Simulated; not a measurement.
CsI built on the zincblende prototype, relaxed with r2SCAN. The symmetry is F-43m (No. 216, cubic); conventional cell a = 8.742 Å, 83.51 Å³ an atom. Around Cs lie 4 I at 3.79 Å; around I lie 4 Cs at 3.79 Å.

The axes x, y and z are those of this cell:
```
Cs I
1.0
     0.00000    4.37102    4.37102
     4.37102    0.00000    4.37102
     4.37102    4.37102    0.00000
Cs I
1 1
Direct
  0.00000 0.00000 0.00000
  0.25000 0.25000 0.25000
```

Unstrained: The PBE gap is indirect, 3.718 eV (W to Γ), below the direct gap of 3.846 eV at Γ. With r2SCAN the valence top lies at W and the conduction bottom at Γ, 4.286 eV higher; the smallest vertical gap, at Γ, is 4.411 eV. The HSE06 gap is indirect, 4.636 eV (W to Γ), below the direct gap of 4.766 eV at Γ. Meshes: PBE 6×6×6, r2SCAN 6×6×6, HSE06 4×4×4. Strains are changes of length per length. After each strain the atoms were relaxed again with r2SCAN within the symmetry that the strain leaves, so tilts or polar shifts that break it weren't tested; points keep the names that they have in the unstrained zone. Spin-unpolarised throughout. Whether this structure exists isn't addressed.

Problem. For epitaxial -1.81 % in the xy plane, how far does the free direction move, and what happens to the gap?

Solution. The normal strain at zero normal stress is +2.88 %, 1.59 of the in-plane strain with the sign turned. PBE: the gap goes from 3.718 to 3.714 eV (-0.004 eV); the edges move from W → Γ to X → Γ. r2SCAN: the gap goes from 4.286 to 4.279 eV (-0.007 eV); the edges move from W → Γ to X → Γ. HSE06: the gap goes from 4.636 to 4.632 eV (-0.004 eV); the edges move from W → Γ to X → Γ.

No spin-orbit coupling is included; it can move band edges with weight on the heavy atoms by tenths of an eV.

The meshes of the hybrids are coarse, so their gaps aren't converged to the digits shown.

Wall-clock times with 2 atoms in the input: PBE single point (2 runs), 7.8 to 8.9 s each; r2SCAN single point (2 runs), 15 to 18 s each; HSE06 single point (2 runs), 2.8 to 5 min each. They ran on 2 to 4 threads (processor not recorded). The times give a sense of scale, and aren't a controlled comparison. The program was a development build.
